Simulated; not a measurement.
All numbers below come from an electronic-structure code, DFT PBE, scalar-relativistic, plane waves, PAW. Settings: cutoff 420 eV, Γ-centred meshes spaced at most about 0.3 Å⁻¹, and about 0.25 Å⁻¹ or finer for metals (2π included), Gaussian smearing. No spin polarisation in the final relaxations.

Temperature and zero-point effects are left out.

Two relaxed structures of ZrZn₃N₂:

A.

```cif
data_structure
_symmetry_space_group_name_H-M 'P6/mmm'
_symmetry_Int_Tables_number 191
_cell_length_a 5.0982
_cell_length_b 5.0982
_cell_length_c 3.3203
_cell_angle_alpha 90.000
_cell_angle_beta 90.000
_cell_angle_gamma 120.000
_cell_volume 74.74
loop_
_atom_site_label
_atom_site_type_symbol
_atom_site_symmetry_multiplicity
_atom_site_Wyckoff_symbol
_atom_site_fract_x
_atom_site_fract_y
_atom_site_fract_z
_atom_site_occupancy
Zr1 Zr 1 a 0.00000 0.00000 0.00000 1
Zn1 Zn 3 g 0.50000 0.00000 0.50000 1
N1 N 2 c 0.33333 0.66667 0.00000 1
```

B.

```cif
data_structure
_symmetry_space_group_name_H-M 'Cmmm'
_symmetry_Int_Tables_number 65
_cell_length_a 5.5473
_cell_length_b 9.8659
_cell_length_c 2.9729
_cell_angle_alpha 90.000
_cell_angle_beta 90.000
_cell_angle_gamma 90.000
_cell_volume 162.71
loop_
_atom_site_label
_atom_site_type_symbol
_atom_site_symmetry_multiplicity
_atom_site_Wyckoff_symbol
_atom_site_fract_x
_atom_site_fract_y
_atom_site_fract_z
_atom_site_occupancy
Zr1 Zr 2 b 0.50000 0.00000 0.00000 1
Zn1 Zn 4 i 0.50000 0.29179 0.00000 1
Zn2 Zn 2 d 0.00000 0.00000 0.50000 1
N1 N 4 f 0.25000 0.25000 0.50000 1
```

Problem. Which form is favoured at zero pressure, and by what margin per atom?

Solution. A is lower, by 0.31 eV/atom. A has space group P6/mmm (No. 191), 12.5 Å³/atom and no gap on its mesh; B has space group Cmmm (No. 65), 13.6 Å³/atom and no gap. Counting N atoms around Zn and Zr (those within 1.25 times the shortest such distance or 1.15 times the sum of covalent radii, 1.27 where that leaves under three; the shortest distance is added where it exceeds 1.18 times the sum of covalent radii; a slash parts the counts of unlike sites), A has Zr 6 from 2.9 Å, Zn 4 and B has Zr 8 from 3.2 Å, Zn 4/4 from 2.8 Å. The denser one is the lower, and pressure would at first widen the difference. Even the lower one lies +0.35 eV/atom against the reference forms of the elements (uncorrected), so neither is stable at this level. Both come from invented guesses. A third cell relaxed alike, in Cmmm, lies 270 meV/atom below the lower of the two.

Cells relaxed within their symmetry can be saddle points.

Time and hardware: 3 of the runs behind this (PBE cell relaxation; inputs of 6 atoms) took 3.3 to 5.5 min of wall time each, on one thread of Intel Xeon at 2.5 GHz (Skylake/Cascade Lake). Launch command: `dft run input.yaml --threads 1 --pin off --max-ram 2560MiB --backend cpu --events-out ev --progress --plain --runs-dir out`. The hosts were shared with other jobs. The program was a development build.
